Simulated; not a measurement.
The alloy Zn(S,Se) on the zincblende lattice, x the share of Se, all cells relaxed with r2SCAN in a PAW code. The cells were built from prototypes, so some may not be known phases; spin polarisation is off.

End members: ZnS (x = 0) with 19.55 Å³ an atom and an HSE06 gap of 3.38 eV (Γ); ZnSe (x = 1) with 22.72 Å³ and 2.42 eV (Γ). An ordered cell: Zn2SeS (P-4m2, 4 atoms, x = 0.500).

What volume does Vegard's law give at x = 0.500, and how far is the ordered cell from it?
Lengths go as V^(1/3): 2.6939 and 2.8323 Å at the ends, so (1 − x) × 2.6939 + x × 2.8323 = 2.7631 Å and V = 21.10 Å³ an atom. The relaxed cell has 21.10 Å³, 0.0 % from Vegard's value.

The HSE06 gap of that cell is 2.77 eV (Γ). What bowing does it imply?
The straight line gives (1 − x) × 3.38 + x × 2.42 = 2.900 eV, so b = (2.900 − 2.77)/(x(1 − x)) = +0.130/0.2500 = 0.52 eV. It belongs to this ordering; a random alloy can bow more or less.

The runs are scalar-relativistic, without spin-orbit coupling.

The meshes of the hybrids are coarse, so their gaps aren't converged to the digits shown.

Cost: 13 timed runs behind this (inputs of 2 to 4 atoms) took 1.1 to 91 s of wall time each (median 12 s), on 2 to 4 threads of Arm Neoverse V1 (where recorded). Some hosts were shared, and the program was a development build.
